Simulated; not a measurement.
# AlB2-type PaGe₂

The computed numbers are results of PBE, scalar-relativistic (collinear spin) in a plane-wave PAW code at 420 eV, 10×10×10 k-mesh, Gaussian smearing of 0.05 eV. The datasets are the program's generated set soft_2.

```xyz
3
Lattice="4.3464 0.0000 0.0000 -2.1732 3.7641 0.0000 0.0000 0.0000 3.8447" Properties=species:S:1:pos:R:3 pbc="T T T"
Pa    0.0000    0.0000    0.0000
Ge    0.0000    2.5094    1.9223
Ge    2.1732    1.2547    1.9223
```

The structure was built from a prototype; whether the compound forms in it isn't claimed.

Magnetic state: non-magnetic, site spin moments none.

The geometry was relaxed with PBE and stays fixed; the gap of the first row includes a band path, the others are on their meshes. A negative pressure means that the level wants a smaller cell.

| level | k-mesh | gap (eV) | P (GPa) | f electrons (Löwdin) | rough cost (core-min) |
| --- | --- | --- | --- | --- | --- |
| PBE | 10×10×10 | metal | 0.1 | 1.76 | – |
| r²SCAN | 10×10×10, 500 eV | metal | -1.7 | 1.70 | 0.5 |
| PBEsol | 10×10×10 | metal | -4.2 | 1.75 | – |

Question: What do the gap and the pressure become under LDA (10×10×10)?

Answer: Gap zero (metallic), pressure -6.3 GPa.

Question: What do the gap and the pressure become under PBE with spin–orbit coupling, moments started along [001] (10×10×10)?

Answer: Gap zero (metallic), pressure 0.3 GPa; cost roughly 80 core-seconds.

**Why the levels differ.**

To first order a pressure P at this geometry moves the equilibrium volume by ΔV/V ≈ P/B0, with B0 = 101 GPa from PBE's equation of state: r²SCAN −1.66/100.6 = −1.6 %, about 20.6 Å³/atom; PBEsol −4.23/100.6 = −4.2 %, about 20.1 Å³/atom; LDA −6.34/100.6 = −6.3 %, about 19.6 Å³/atom (from 20.97). These are estimates, not relaxations, and those over 6 % overshoot where the cell shrinks, since it stiffens.

The pressures rise from LDA over PBEsol to PBE. The gradient terms favour an uneven density and so weaken the binding; PBEsol's are smaller than PBE's, and LDA has none.

Pressures are a third of the stress tensor's trace; costs are rough, on shared cores.

Hardware used for the timed runs behind this: 2 threads of Arm Neoverse N1. The hosts were shared with other jobs. The program was a development build.
